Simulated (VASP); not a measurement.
# CdHg3Te4 (Cm) in VASP: single point with PBEsol

Aim: the single point of CdHg3Te4 with PBEsol.

All numbers are computed with VASP 6.6.1; they aren't measurements. Logs are shortened: lines on timing, memory, paths and dates and some standing lists are left out, and cuts for length are marked.

## Step 1: The structure

It takes space group Cm (No. 8, monoclinic). Conventional cell: a = 15.422 Å, b = 4.650 Å, c = 8.054 Å, α = 90.00°, β = 100.02°, γ = 90.00°. Cd (site symmetry m) is surrounded by 4 Te at 2.85 Å. Hg (site symmetry m) has 4 Te at 2.85 Å as nearest neighbours. Around Hg (site symmetry m) lie 4 Te at 2.85 Å. Hg (site symmetry m) has 4 Te at 2.85 Å as nearest neighbours. Around Te (site symmetry m) lie 2 Hg at 2.85 Å and 2 Cd at 2.85 Å. Te (site symmetry m) has 4 Hg at 2.85 Å as nearest neighbours. Te (site symmetry m) has 3 Hg at 2.85 Å and 1 Cd at 2.85 Å as nearest neighbours. Te (site symmetry m) has 1 Cd at 2.85 Å and 3 Hg at 2.85 Å as nearest neighbours.

The cell comes from a database or a generator and needn't be the stable form of this composition.

## Step 2: Single point, PBEsol

INCAR reads:

```
SYSTEM = CdHg3Te4
PREC = Accurate ; ENCUT = 520
EDIFF = 1E-6 ; ISMEAR = 0
SIGMA = 0.1 ; LREAL = .False.
LASPH = .True. ; NELM = 100
ALGO = Fast ; ISIF = 2
LWAVE = .False. ; LCHARG = .False.
GGA = PS ; NBANDS = 46
```

KPOINTS reads:

```
regular mesh
0
Gamma
  4 4 2
  0 0 0
```

POSCAR reads:

```
CdHg3Te4
1.0
   -3.2880165400      3.2880165400      0.0000000000
   -3.2880165400     -6.5760330800      3.2880165400
    3.2880165400      3.2880165400      6.5760330800
Cd Hg Te
1 3 4
Direct
    0.0000000000      0.0000000000      0.0000000000
    0.7500000000      0.5000000000      0.2500000000
    0.5000000000      0.0000000000      0.5000000000
    0.2500000000      0.5000000000      0.7500000000
    0.5625000000      0.1250000000      0.1875000000
    0.3125000000      0.6250000000      0.4375000000
    0.0625000000      0.1250000000      0.6875000000
    0.8125000000      0.6250000000      0.9375000000
```

Potentials or basis: VASP PAW PBE potentials, release 64 (Cd, Hg, Te).

Run with:

```sh
cat potpaw_PBE.64/Cd/POTCAR potpaw_PBE.64/Hg/POTCAR potpaw_PBE.64/Te/POTCAR > POTCAR
mpirun -np 1 vasp_std > vasp.out
```

OUTCAR:

```text
SYSTEM = CdHg3Te4
   PREC = Accurate
   ENCUT = 520
   EDIFF = 1E-6
   ISMEAR = 0
   LREAL = .False.
   LASPH = .True.
   NELM = 100
   ISIF = 2
   GGA = PS

 ion  position               nearest neighbor table
   1  0.000  0.000  0.000-   5 2.85   8 2.85   7 2.85   5 2.85
   2  0.750  0.500  0.250-   5 2.85   6 2.85   6 2.85   8 2.85
   3  0.500  0.000  0.500-   6 2.85   7 2.85   7 2.85   5 2.85
   4  0.250  0.500  0.750-   7 2.85   8 2.85   8 2.85   6 2.85
   5  0.562  0.125  0.188-   1 2.85   2 2.85   3 2.85   1 2.85
   6  0.312  0.625  0.438-   2 2.85   3 2.85   4 2.85   2 2.85
   7  0.062  0.125  0.688-   3 2.85   4 2.85   1 2.85   3 2.85
   8  0.812  0.625  0.938-   1 2.85   4 2.85   2 2.85   4 2.85

  LATTYP: Found a base centered monoclinic cell.
 ALAT       =    15.4221645978
 B/A-ratio  =     0.3015113446
 C/A-ratio  =     0.5222329679
 COS(beta)  =    -0.1740776560

  Lattice vectors:

 A1 = (  -6.5760330800,  -3.2880165400,   3.2880165400)
 A2 = (  -3.2880165400,  -6.5760330800,   3.2880165400)
 A3 = (   3.2880165400,   3.2880165400,   6.5760330800)

Analysis of symmetry for initial positions (statically):
=====================================================================
 Subroutine PRICEL returns:
 Original cell was already a primitive cell.

 Routine SETGRP: Setting up the symmetry group for a
 base centered monoclinic supercell.

 Subroutine GETGRP returns: Found  2 space group operations
 (whereof  2 operations were pure point group operations)
 out of a pool of  4 trial point group operations.

The static configuration has the point symmetry C_1h.

Analysis of symmetry for dynamics (positions and initial velocities):
=====================================================================
 Subroutine PRICEL returns:
 Original cell was already a primitive cell.

 Routine SETGRP: Setting up the symmetry group for a
 base centered monoclinic supercell.

 Subroutine GETGRP returns: Found  2 space group operations
 (whereof  2 operations were pure point group operations)
 out of a pool of  4 trial point group operations.

The dynamic configuration has the point symmetry C_1h.

 Subroutine INISYM returns: Found  2 space group operations
 (whereof  2 operations are pure point group operations),
 and found     1 'primitive' translations

----------------------------------------------------------------------------------------

                                     Primitive cell

  volume of cell :     284.3754

  direct lattice vectors                    reciprocal lattice vectors
    -3.288016540  3.288016540  0.000000000    -0.190084202  0.114050521  0.038016840
    -3.288016540 -6.576033080  3.288016540    -0.076033681 -0.076033681  0.076033681
     3.288016540  3.288016540  6.576033080     0.038016840  0.038016840  0.114050521

  length of vectors
     4.649957584  8.053962789  8.053962789     0.224910661  0.131694198  0.126087595

  position of ions in fractional coordinates (direct lattice)
     0.000000000  0.000000000  0.000000000
     0.750000000  0.500000000  0.250000000
     0.500000000  0.000000000  0.500000000
     0.250000000  0.500000000  0.750000000
     0.562500000  0.125000000  0.187500000
     0.312500000  0.625000000  0.437500000
     0.062500000  0.125000000  0.687500000
     0.812500000  0.625000000  0.937500000

  ion indices of the primitive-cell ions
   primitive index   ion index
                 1           1
                 2           2
                 3           3
                 4           4
                 5           5
                 6           6
                 7           7
                 8           8

----------------------------------------------------------------------------------------

 KPOINTS: regular mesh

Automatic generation of k-mesh.
 Grid dimensions read from file:
 generate k-points for:    4    4    2

 Generating k-lattice:

  Cartesian coordinates                     Fractional coordinates (reciprocal lattice)
    -0.047521050  0.028512630  0.009504210     0.250000000 -0.000000000  0.000000000
    -0.019008420 -0.019008420  0.019008420     0.000000000  0.250000000  0.000000000
     0.019008420  0.019008420  0.057025261     0.000000000  0.000000000  0.500000000

  Length of vectors
     0.056227665  0.032923550  0.063043798

  Shift w.r.t. Gamma in fractional coordinates (k-lattice)
     0.000000000  0.000000000  0.000000000

 Subroutine IBZKPT returns following result:
 ===========================================

 Found     14 irreducible k-points:

 Following reciprocal coordinates:
            Coordinates               Weight
  0.000000  0.000000  0.000000      1.000000
  0.250000 -0.000000  0.000000      4.000000
  0.500000 -0.000000  0.000000      2.000000
  0.000000  0.250000  0.000000      2.000000
  0.250000  0.250000  0.000000      4.000000
  0.500000  0.250000  0.000000      2.000000
  0.000000  0.500000  0.000000      1.000000
  0.000000 -0.000000  0.500000      1.000000
  0.250000 -0.000000  0.500000      4.000000
  0.500000 -0.000000  0.500000      2.000000
  0.000000  0.250000  0.500000      2.000000
  0.250000  0.250000  0.500000      4.000000
  0.500000  0.250000  0.500000      2.000000
  0.000000  0.500000  0.500000      1.000000
   k-points           NKPTS =     14   k-points in BZ     NKDIM =     14   number of bands    NBANDS=     46
   number of dos      NEDOS =    301   number of ions     NIONS =      8
   total plane-waves  NPLWV = 129600
   dimension x,y,z NGX =    36 NGY =   60 NGZ =   60
   dimension x,y,z NGXF=    72 NGYF=  120 NGZF=  120
   ions per type =               1   3   4
   NGX,Y,Z   is equivalent  to a cutoff of  12.87, 12.38, 12.38 a.u.
   NGXF,Y,Z  is equivalent  to a cutoff of  25.74, 24.77, 24.77 a.u.
 SYSTEM =  CdHg3Te4
   PREC   = accura    normal or accurate (medium, high low for compatibility)
   ISTART =      0    job   : 0-new  1-cont  2-samecut
   ICHARG =      2    charge: 1-file 2-atom 10-const
   ISPIN  =      1    spin polarized calculation?
   LNONCOLLINEAR =      F non collinear calculations
   LSORBIT =      F    spin-orbit coupling
   LASPH  =      T    aspherical Exc in radial PAW
   ENCUT  =  520.0 eV  38.22 Ry    6.18 a.u.   8.65 14.98 14.98*2*pi/ulx,y,z
   NELM   =    100;   NELMIN=  2; NELMDL= -5     # of ELM steps
   EDIFF  = 0.1E-05   stopping-criterion for ELM
   LREAL  =      F    real-space projection
   EDIFFG = 0.1E-04   stopping-criterion for IOM
   NSW    =      0    number of steps for IOM
   IBRION =     -1    ionic relax: 0-MD 1-quasi-New 2-CG
   NFREE  =      0    steps in history (QN), initial steepest desc. (CG)
   ISIF   =      2    stress and relaxation
   ISYM   =      2    0-nonsym 1-usesym 2-fastsym
   POTIM  = 0.5000    time-step for ionic-motion
   TEBEG  =    0.0;   TEEND  =   0.0 temperature during run
   PSTRESS=    0.0 pullay stress
   NELECT =      72.0000    total number of electrons
   NUPDOWN=      -1.0000    fix difference up-down
   EMIN   =  10.00;   EMAX   =-10.00  energy-range for DOS
   EFERMI =   0.00;   METHOD = LEGACY
   ISMEAR =     0;   SIGMA  =   0.10  broadening in eV -4-tet -1-fermi 0-gaus
   EFERMI_NEDOS =   21; number of points for ismear=-14 and -15
   IALGO  =     68    algorithm
   IMIX   =      4    mixing-type and parameters
     AMIX     =   0.40;   BMIX     =  1.00
     AMIX_MAG =   1.60;   BMIX_MAG =  1.00
  volume/ion in A,a.u.               =      35.55       239.88
  Fermi-wavevector in a.u.,A,eV,Ry     =   1.035671  1.957134 14.593796  1.072614
  Thomas-Fermi vector in A             =   2.170025
   LORBIT       =      0    0 simple, 1 ext, 2 COOP (PROOUT), +10 PAW based schemes
   GGA     = PS    functional components
   LHFCALC =     F    Hartree Fock is set to
   AEXX    =    0.0000 exact exchange contribution
   IVDW    =     0    specifies the selected vdW correction
   LEPSILON=     F    determine dielectric tensor
   LRPA    =     F    only Hartree local field effects (RPA)
 non-spin polarized calculation
 RMM-DIIS sequential band-by-band and
 Gauss-broadening in eV      SIGMA  =   0.10
  energy-cutoff  :      520.00
  volume of cell :      284.38
 maximum number of plane-waves:      7688
 NGX is ok and might be reduce to    36
   NGX = 17   NGY = 29   NGZ = 29

 number of electron      72.0000017 magnetization

 Free energy of the ion-electron system (eV)
  ---------------------------------------------------
  ext. energy  EPLUGINS =         0.00000000
  ---------------------------------------------------
  free energy    TOTEN  =       -18.48407643 eV

  energy without entropy =      -18.47899848  energy(sigma->0) =      -18.48153745

 E-fermi :   2.3159     XC(G=0):  -8.6722

 val. band max:        2.2903048475   @ k =   0.0000   0.0000   0.0000
 cond. band min:       2.9466283075   @ k =   0.0000   0.2500   0.0000
 fundamental gap:      0.6563234600
 Fermi energy:         2.3159119764

 k-point     1 :       0.0000    0.0000    0.0000
  band No.  band energies     occupation
      1      -9.2217      2.00000
      2      -8.7361      2.00000
      3      -8.6678      2.00000
      4      -8.6343      2.00000
      5      -6.0554      2.00000
      6      -5.9484      2.00000
[... 38 lines left out ...]
     45       6.6230      0.00000
     46       7.3331      0.00000

 k-point     2 :       0.2500   -0.0000    0.0000
  band No.  band energies     occupation
      1      -9.0401      2.00000
      2      -8.6723      2.00000
      3      -8.6309      2.00000
      4      -8.6036      2.00000
      5      -6.0198      2.00000
      6      -5.9383      2.00000
[... 38 lines left out ...]
     45       7.2560      0.00000
     46       7.4005      0.00000

 k-point     3 :       0.5000   -0.0000    0.0000
  band No.  band energies     occupation
      1      -8.7347      2.00000
      2      -8.6980      2.00000
      3      -8.6035      2.00000
      4      -8.5855      2.00000
      5      -5.9707      2.00000
      6      -5.9339      2.00000
[... 528 lines left out ...]
     45       7.7050      0.00000
     46       7.7664      0.00000

 k-point    14 :       0.0000    0.5000    0.5000
  band No.  band energies     occupation
      1      -8.9139      2.00000
      2      -8.8752      2.00000
      3      -8.7743      2.00000
      4      -8.7225      2.00000
      5      -6.0538      2.00000
      6      -5.9667      2.00000
[... 38 lines left out ...]
     45       7.2792      0.00000
     46       7.3631      0.00000

------------------------ aborting loop because EDIFF is reached ----------------------------------------

  FORCE on cell =-STRESS in cart. coord.  units (eV):
  Direction    XX          YY          ZZ          XY          YZ          ZX
  --------------------------------------------------------------------------------------
  -------------------------------------------------------------------------------------
  Total       -1.7946307     -1.7946307     -2.0063009     -0.3078447      0.0372701      0.0372701
  in kB      -10.1109906    -10.1109906    -11.3035454     -1.7344043      0.2099808      0.2099807
  external PRESSURE =     -10.5085089 kB  Pullay stress =       0.0000000 kB

 VOLUME and BASIS-vectors are now :
 -----------------------------------------------------------------------------
  energy-cutoff  :      520.00
  volume of cell :      284.38
      direct lattice vectors                 reciprocal lattice vectors
    -3.288016540  3.288016540  0.000000000    -0.190084202  0.114050521  0.038016840
    -3.288016540 -6.576033080  3.288016540    -0.076033681 -0.076033681  0.076033681
     3.288016540  3.288016540  6.576033080     0.038016840  0.038016840  0.114050521

 POSITION                                       TOTAL-FORCE (eV/Angst)
 -----------------------------------------------------------------------------------
      0.00000      0.00000      0.00000         0.004999      0.004999     -0.012299
     -3.28802     -0.00000      3.28802         0.001169      0.001169     -0.026325
      0.00000      3.28802      3.28802         0.012945      0.012945     -0.037937
      0.00000      0.00000      6.57603         0.002472      0.002472     -0.040810
     -1.64401      1.64401      1.64401         0.003033      0.003033     -0.014799
     -1.64401     -1.64401      4.93202        -0.008025     -0.008025      0.039226
      1.64401      1.64401      4.93202         0.002095      0.002095      0.043387
     -1.64401      1.64401      8.22004        -0.018687     -0.018687      0.049557
 -----------------------------------------------------------------------------------
    total drift:                                0.000002      0.000008      0.000036

  FREE ENERGIE OF THE ION-ELECTRON SYSTEM (eV)
  ---------------------------------------------------
  free  energy   TOTEN  =       -18.4840764329 eV

  energy  without entropy=      -18.4789984759  energy(sigma->0) =      -18.48153745
```

Wall time 3.2 min (1 thread of AMD EPYC 7R13 (Zen 3), shared host); peak memory 0.4 GiB.

What came out:

```
Free energy            : -18.4841 eV
Pressure               : -1.1 GPa
Largest force          : 0.056 eV/Å
Band gap on the k mesh : none (metal or under the smearing width)
```

Forces in eV/Å, atoms in the order of the input:
```
Cd   0.005  0.005 -0.012
Hg   0.001  0.001 -0.026
Hg   0.013  0.013 -0.038
Hg   0.002  0.002 -0.041
Te   0.003  0.003 -0.015
Te  -0.008 -0.008  0.039
Te   0.002  0.002  0.043
Te  -0.019 -0.019  0.050
```

Stress tensor (GPa, compression positive):
```
-1.01 -0.17  0.02
-0.17 -1.01  0.02
 0.02  0.02 -1.13
```

Caveat: the k mesh is coarse (spacing up to 0.40 Å⁻¹), so the values aren't converged; the PAW data sets were made with another functional, which shifts forces and pressure a little. Spin-orbit coupling is left out, which matters for the levels of Hg, Te.
